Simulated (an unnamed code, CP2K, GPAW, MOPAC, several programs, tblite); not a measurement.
# Ga₂AsN (ordering on wurtzite) from semi-empirical methods to plane-wave DFT

Ga₂AsN, ordered on the wurtzite lattice (P3m1) with 4 atoms a cell, relaxed with r2SCAN in the unnamed code, was computed with several methods. It is trigonal, P3m1 (No. 156); conventional cell a = 3.583 Å, c = 6.005 Å, 16.69 Å³ an atom. Around N lie 4 Ga at 1.95–2.13 Å; around As lie 4 Ga at 2.33–2.45 Å; around Ga lie 1 N at 1.95 Å and 3 As at 2.33 Å; around Ga lie 3 N at 2.13 Å and 1 As at 2.45 Å. Simulation only: spin-unpolarised, and no claim that this is the phase found in nature.

```
N As Ga
1.0
     3.58303    0.00000    0.00000
    -1.79151    3.10299    0.00000
     0.00000    0.00000    6.00454
N As Ga
1 1 2
Direct
  0.66667 0.33333 0.99843
  0.33333 0.66667 0.49332
  0.66667 0.33333 0.67361
  0.33333 0.66667 0.08464
```

Gaps and times are for a single point on this cell; volume and bulk modulus come from each method's own relaxation or energy curve at fixed shape, which is too stiff where a cell has free coordinates or axes. Times are rough, from shared hosts (Arm Neoverse V1), and each method has its own mesh and cell size. A double dagger marks a value from a curve with shape and coordinates held. A star marks a curve whose lowest point is an end point. PM6 (MOPAC), PM7 (MOPAC), GFN1-xTB (tblite), GFN2-xTB (tblite) treat a cluster of cells at its zone centre, which samples few k points: where these miss a band edge, the gap comes out too large for that reason alone. Gaps from k meshes are read at a limited set of points (mesh, symmetry points, PBE's band edges), so each method's own least gap may be somewhat smaller. xTB and the PM methods were fitted mostly to molecules, and can miss a solid's gap by electronvolts. Minimal bases can be far off for gaps. d marks a direct gap, i an indirect one (no mark: not told apart), a dash a value that wasn't computed or didn't pass its checks.

| method | kind | gap (eV) | own volume (Å³/atom) | bulk modulus (GPa) | atoms computed | processor time |
| --- | --- | --- | --- | --- | --- | --- |
| light PBE (260 eV and a coarse mesh) | light plane-wave | overlap 0.52 | – | – | 4 | 2.9 s |
| GFN1-xTB (tblite) | tight binding | 0 | – | – | 72 | – |
| PM7 (MOPAC) | semi-empirical | 2.57 | 16.48‡ | 195‡ | 72 | – |
| GFN2-xTB (tblite) | tight binding | 0 | 18.69*‡ | 55*‡ | 72 | – |
| PBE | semilocal | overlap 0.53 | 17.34 | 93‡ | 4 | 17 s |
| PBE/SZV (CP2K) | small basis | overlap 0.10 | – | – | 4 | – |
| PBE/single zeta (GPAW) | small basis | overlap 0.19 | – | – | 4 | – |
| PM6 (MOPAC) | semi-empirical | 3.31 | – | – | 72 | – |
| r2SCAN | semilocal | overlap 0.49 | 16.69 | 109‡ | 4 | 42 s |
| PBE/DZVP (CP2K) | small basis | overlap 0.47 | – | – | 4 | – |

Volumes against r2SCAN's: PBE +3.9 %.

With PBE and r2SCAN the bands overlap or touch, or nearly. Semilocal functionals can close a real gap, so this doesn't show a metal; small gaps of other methods may in turn close between the points read or with spin-orbit coupling, and the solid may be a semimetal.

Spin-orbit coupling is left out.
